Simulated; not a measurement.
**Is this Na2Te2H structure a true minimum?**

The structure comes from a generated guess, relaxed at this level; another structure or a mixture of phases may lie lower.

These are results of DFT PBE, scalar-relativistic, plane waves, PAW, not measurements. Settings: cutoff 420 eV, Γ-centred mesh 6×6×6 on the computed 10-atom cell, Gaussian smearing of 0.10 eV; no spin polarisation.

The cell below (10 atoms, space group C2/c (No. 15)) is relaxed within its symmetry.

```
CELL_PARAMETERS angstrom
5.96494 -3.26750 0.03803
5.96494 3.26750 0.03803
-0.53410 0.00000 6.57993
ATOMIC_POSITIONS crystal
Na 0.13712 0.61670 0.38618
Na 0.38330 0.86288 0.11382
Na 0.86288 0.38330 0.61382
Na 0.61670 0.13712 0.88618
Te 0.89942 0.36948 0.10858
Te 0.63052 0.10058 0.39142
Te 0.10058 0.63052 0.89142
Te 0.36948 0.89942 0.60858
H 0.69922 0.30078 0.25000
H 0.30078 0.69922 0.75000
```

For the test it was strained at random (σ = 1.5 % a component), the atoms were moved at random (σ = 0.10 Å), and all was relaxed again on a coarse 4×4×4 mesh (in the run’s order of axes) with 0.20 eV smearing, with no symmetry imposed.

Spin–orbit coupling, which can matter for Te, is left out.

**Question.** Is the structure stable against such a distortion?

**Answer.** It doesn't return. The energy falls by 53 meV/atom on that mesh, the volume changes by 5.5 %, and the end has space group P-1 (No. 2) at a loose tolerance. Relaxed again on a 6×4×6 mesh with 0.02 eV smearing, the new structure lies 50 meV/atom below the first (mesh in the axes of the run's cell; the cell below is made exact in the group named). Space group P-1 (No. 2), triclinic, a = 6.534 Å, b = 6.654 Å, c = 6.888 Å, α = 95.3°, β = 114.3°, γ = 92.2°. Around Na on its first site lie 1 H at 2.88 Å, 1 H at 3.24 Å, 5 Te at 3.24–3.42 Å and 1 Te at 3.62 Å; Na on its second site has 1 H at 2.69 Å, 6 Te at 3.22–3.45 Å and 1 H at 3.24 Å; Te on its first site is surrounded by 1 H at 1.70 Å and 6 Na at 3.22–3.42 Å; around H lie 1 Te at 1.70 Å, 1 Na at 2.69 Å, 1 Te at 2.74 Å, 1 Na at 2.88 Å and 2 Na at 3.24 Å; 1 more site not described.

```
Na Te H
1.0
     6.53371    0.00000    0.00000
    -0.25585    6.64877    0.00000
    -2.83764   -0.75046    6.23147
Na Te H
4 4 2
Direct
  0.61718 0.38172 0.75131
  0.87894 0.10127 0.24637
  0.38282 0.61828 0.24869
  0.12106 0.89873 0.75363
  0.37376 0.11493 0.25002
  0.08460 0.40619 0.69189
  0.62624 0.88507 0.74998
  0.91540 0.59381 0.30811
  0.36364 0.22140 0.03121
  0.63636 0.77860 0.96879
```

Wall times with 10 atoms in the input, where recorded: PBE single point, 21 s; PBE cell relaxation (3 runs), 3.8 to 11 min each. They ran on one thread of Arm Neoverse V1. Launch command: `dft run input.yaml --threads 1 --pin off --max-ram 2560MiB --backend cpu --events-out ev --progress --plain --runs-dir out`. This isn't a like-for-like benchmark. The hosts were shared with other jobs. The program was a development build.
